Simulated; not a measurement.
Computed with DFT PBE, scalar-relativistic, plane waves, PAW. All cells share a 420 eV cutoff and Γ-centred k meshes spaced at most about 0.3 Å⁻¹ (about 0.25 or finer for metals, 2π included). No spin polarisation.

The zero of energy is the elements' standard structures at the same level (N₂ as a molecule); no fitted shifts are applied.

Temperature and zero-point effects are left out. The comparison covers the computed candidates alone.

A search for Zr2Al3N gave 6 distinct relaxed structures. Coordination counts Al or Zr atoms around N (for each partner element, those within 1.25 times its shortest distance or 1.15 times the sum of covalent radii, where it is the nearest in units of that sum or under 1.3; the shortest distance is added where it is long for a bond). Cells relaxed within their symmetry can be saddle points.

Problem. What is the best candidate for Zr2Al3N?

Solution. The one with space group Cmmm (No. 65), reached from: Li2PrO3 type (Cmmm). It has a = 5.276 Å, b = 13.904 Å, c = 2.823 Å, 17.3 Å³/atom, no gap on the mesh. Zr has 1 Al at 2.81 Å, 4 Zr at 2.82–2.96 Å and 4 Al at 3.03–3.14 Å; around Al on a site of symmetry mmm lie 2 N at 2.64 Å, 2 Al at 2.82 Å, 4 Zr at 3.14 Å and 8 Al at 3.27 Å; around Al on a site of symmetry m2m lie 2 N at 1.94 Å, 1 Al at 2.66 Å, 1 Zr at 2.81 Å, 2 Al at 2.82 Å, 2 Zr at 3.03 Å and 4 Al at 3.27 Å; N has 4 Al at 1.94 Å and 2 Al at 2.64 Å. Its energy over the elements is −0.17 eV/atom. Whether it is stable depends on the other phases of the system, which aren't compared here. An observed structure of this formula, if there is one, may be missing.

```
Zr Al N
1.0
     2.63815   -6.95192    0.00000
     2.63815    6.95192    0.00000
     0.00000    0.00000    2.82344
Zr Al N
2 3 1
Direct
  0.70205 0.29796 0.50000
  0.29796 0.70205 0.50000
  0.50000 0.50000 0.00000
  0.90446 0.09553 0.50000
  0.09553 0.90446 0.50000
  0.00000 0.00000 0.00000
```

Problem. How much higher is the P6mm structure with 17.5 Å³/atom and coordination N 7 (reached from: random cell)?

Solution. 0.51 eV/atom. It has no gap on its mesh.

Problem. How much higher is the P6/mmm structure with 19.4 Å³/atom and coordination N 6 from 3.0 Å (reached from: CeB2Ir3 type (P6/mmm))?

Solution. 0.84 eV/atom. It has no gap on its mesh.
